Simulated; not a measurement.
**Competing defect configurations in chalcopyrite CuAlS2, charge 0**

Calculated with an electronic-structure code (density functional theory, PAW, plane waves); no spin–orbit coupling unless a column names it. Supercell Cu16Al16S32C, charge 0, a = 10.509 Å, b = 10.509 Å, c = 10.460 Å, α = 90.00°, β = 90.00°, γ = 90.00°, the single k point (¼, ¼, ¼) without its symmetry partners. All starts hold the same atoms, so total energies compare directly. Each was relaxed with PBEsol in a fixed cell; other functionals are single points on PBEsol atoms.

Starts (places in fractions of the cell):
- start 1: C started midway between two neighbours at (0.562, 0.562, 0.562)
- start 2: an added C started as a split pair with a S atom at (0.624, 0.625, 0.625)
- start 3: C started on a Cu site and Cu started in the widest void, 2.27 Å apart on the ideal sites at (0.500, 0.250, 0.250; 0.375, 0.125, 0.125)
- start 4: C started on an Al site and Al started in the widest void, 2.27 Å apart on the ideal sites at (0.500, 0.500, 0.500; 0.625, 0.375, 0.625)
- start 5: C started in the widest void at (0.625, 0.375, 0.625)
- start 6: an added C started as a split pair with a Cu atom at (0.500, 0.250, 0.250)
- start 7: C started at a second open point at (0.500, 0.500, 0.751)

**Question.** Which start is likely to end lowest, and by about how much?

**Answer.** PBEsol: start 4, by 0.18 eV over the next; HSE06: start 4, by 0.14 eV over the next.

```
  start  PBEsol energy above the lowest (eV)  HSE06 energy above the lowest (eV)  moment (μB; PBEsol, HSE06)       nearest atoms at the end (Å)
start 1                                 0.19                                0.14                 0 (no spin)  S 1.66, Al 1.93, Al 1.95, Cu 3.08
start 2                                 1.05                                1.07                 0 (no spin)  S 1.70, Cu 1.88, Al 1.96, Cu 2.18
start 3                                 2.32                                2.58                 0 (no spin)   S 1.79, S 1.84, Cu 1.93, Al 2.01
start 4                                 0.00                                0.00                 0 (no spin)  S 1.70, Al 1.95, Al 1.97, Cu 2.15
start 5                                 0.82                                1.02                 0 (no spin)  S 1.76, Al 1.94, Cu 2.08, Cu 2.11
start 6                                 1.00                                1.00                 0 (no spin)  S 1.69, Cu 1.85, Al 1.96, Al 3.03
start 7                                 0.18                                0.15                 0 (no spin)  S 1.70, Al 1.95, Al 1.96, Cu 2.19
```

The functionals agree on the lowest. By HSE06 the Boltzmann weight of the second against the lowest is about 0.2 at 1000 K, before site counts and vibrations. In start 3, start 4, start 5, start 6, start 7 an atom moved over 1.2 Å, so the end is another structure than the start's name says. Two or more spare electrons ran without spin, so states with unpaired spins weren't tried; where they sit decides much of these differences. All ends ran without spin; a pair of light atoms that share a site can have a triplet below.

Nearest atoms count from the first placed atom, else from the first vacant site. Each end is a point of small forces, not tested as a minimum, and a lower structure may exist that no start reached.

Wall-clock times with 65 atoms in the input: PBEsol relaxation (7 runs), 16 to 52 s each; HSE06 single point (7 runs), 35 to 41 s each. They ran on one NVIDIA GB300 GPU, with 8 threads of Arm Neoverse V2. Launch command: `dft run in.yaml --threads 8 --pin off --max-ram 118750MiB --runs-dir r --events-out ev --progress --plain --backend cuda --devices 0,`. This isn't a like-for-like benchmark. The hosts were shared, so the times are rough. The program was a development build.
